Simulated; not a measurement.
Method: DFT PBE, scalar-relativistic, plane waves, PAW. All cells share a 420 eV cutoff and Γ-centred k meshes spaced at most about 0.3 Å⁻¹ (about 0.25 or finer for metals, 2π included). No spin polarisation in the final relaxations.

Temperature and zero-point effects are left out. All come from trial cells, and lower structures may exist.

Question: Order these relaxed structures of GaSe₃ by energy, lowest first, with the energy over the lowest of them.
A.

```cif
data_structure
_symmetry_space_group_name_H-M 'I4/mcm'
_symmetry_Int_Tables_number 140
_cell_length_a 7.7442
_cell_length_b 7.7442
_cell_length_c 6.1275
_cell_angle_alpha 90.000
_cell_angle_beta 90.000
_cell_angle_gamma 90.000
_cell_volume 367.49
loop_
_atom_site_label
_atom_site_type_symbol
_atom_site_symmetry_multiplicity
_atom_site_Wyckoff_symbol
_atom_site_fract_x
_atom_site_fract_y
_atom_site_fract_z
_atom_site_occupancy
Ga1 Ga 4 b 0.00000 0.50000 0.75000 1
Se1 Se 4 a 0.00000 0.00000 0.25000 1
Se2 Se 8 h 0.17554 0.67554 0.00000 1
```

B.

```cif
data_structure
_symmetry_space_group_name_H-M 'Im-3m'
_symmetry_Int_Tables_number 229
_cell_length_a 5.6097
_cell_length_b 5.6097
_cell_length_c 5.6097
_cell_angle_alpha 90.000
_cell_angle_beta 90.000
_cell_angle_gamma 90.000
_cell_volume 176.53
loop_
_atom_site_label
_atom_site_type_symbol
_atom_site_symmetry_multiplicity
_atom_site_Wyckoff_symbol
_atom_site_fract_x
_atom_site_fract_y
_atom_site_fract_z
_atom_site_occupancy
Ga1 Ga 2 a 0.00000 0.00000 0.00000 1
Se1 Se 6 b 0.50000 0.00000 0.00000 1
```

C.

```cif
data_structure
_symmetry_space_group_name_H-M 'P6_3/mmc'
_symmetry_Int_Tables_number 194
_cell_length_a 7.5628
_cell_length_b 7.5628
_cell_length_c 3.5819
_cell_angle_alpha 90.000
_cell_angle_beta 90.000
_cell_angle_gamma 120.000
_cell_volume 177.42
loop_
_atom_site_label
_atom_site_type_symbol
_atom_site_symmetry_multiplicity
_atom_site_Wyckoff_symbol
_atom_site_fract_x
_atom_site_fract_y
_atom_site_fract_z
_atom_site_occupancy
Ga1 Ga 2 d 0.66667 0.33333 0.25000 1
Se1 Se 6 h 0.36472 0.18236 0.75000 1
```

D.

```cif
data_structure
_symmetry_space_group_name_H-M 'Fm-3m'
_symmetry_Int_Tables_number 225
_cell_length_a 6.8851
_cell_length_b 6.8851
_cell_length_c 6.8851
_cell_angle_alpha 90.000
_cell_angle_beta 90.000
_cell_angle_gamma 90.000
_cell_volume 326.38
loop_
_atom_site_label
_atom_site_type_symbol
_atom_site_symmetry_multiplicity
_atom_site_Wyckoff_symbol
_atom_site_fract_x
_atom_site_fract_y
_atom_site_fract_z
_atom_site_occupancy
Ga1 Ga 4 a 0.00000 0.00000 0.00000 1
Se1 Se 4 b 0.50000 0.00000 0.00000 1
Se2 Se 8 c 0.25000 0.75000 0.75000 1
```

Answer: B (0 meV/atom), A (80 meV/atom), C (153 meV/atom), D (405 meV/atom). Forms: B Im-3m; A I4/mcm; C P6_3/mmc; D BiF3 (D0_3) type, Fm-3m. Counting Se atoms around Ga (those within 1.25 times the shortest such distance or 1.15 times the sum of covalent radii, 1.27 where that leaves under three; a plus sign parts nearer from farther groups; the shortest distance is added where it exceeds 1.18 times the sum of covalent radii): B has Ga 6; A has Ga 4; C has Ga 6; D has Ga 8+6 from 3.0 Å.

No dispersion correction is applied, so the spacing and binding between layers, chains or molecules are poorly described (I4/mcm), and this can change margins and order among such cells. In Im-3m, Fm-3m an odd number of electrons in the primitive cell allows no gap without spin; a larger cell or a magnetic state could open one. A magnetic state wasn't ruled out in cells without spin, among them Im-3m, I4/mcm, Fm-3m. Cells relaxed within their symmetry can be saddle points. Some candidate types were left out of the draw beforehand, so a known form may be missing.

Run times: 4 of the runs behind this (PBE cell relaxation; inputs of 4 to 8 atoms) took 91 s to 8 min of wall time each, on one thread of Intel Xeon at 2.5 GHz (Skylake/Cascade Lake). Launch command: `dft run input.yaml --threads 1 --pin off --max-ram 2560MiB --backend cpu --events-out ev --progress --plain --runs-dir out`. The hosts were shared, so the times are rough. The program was a development build.
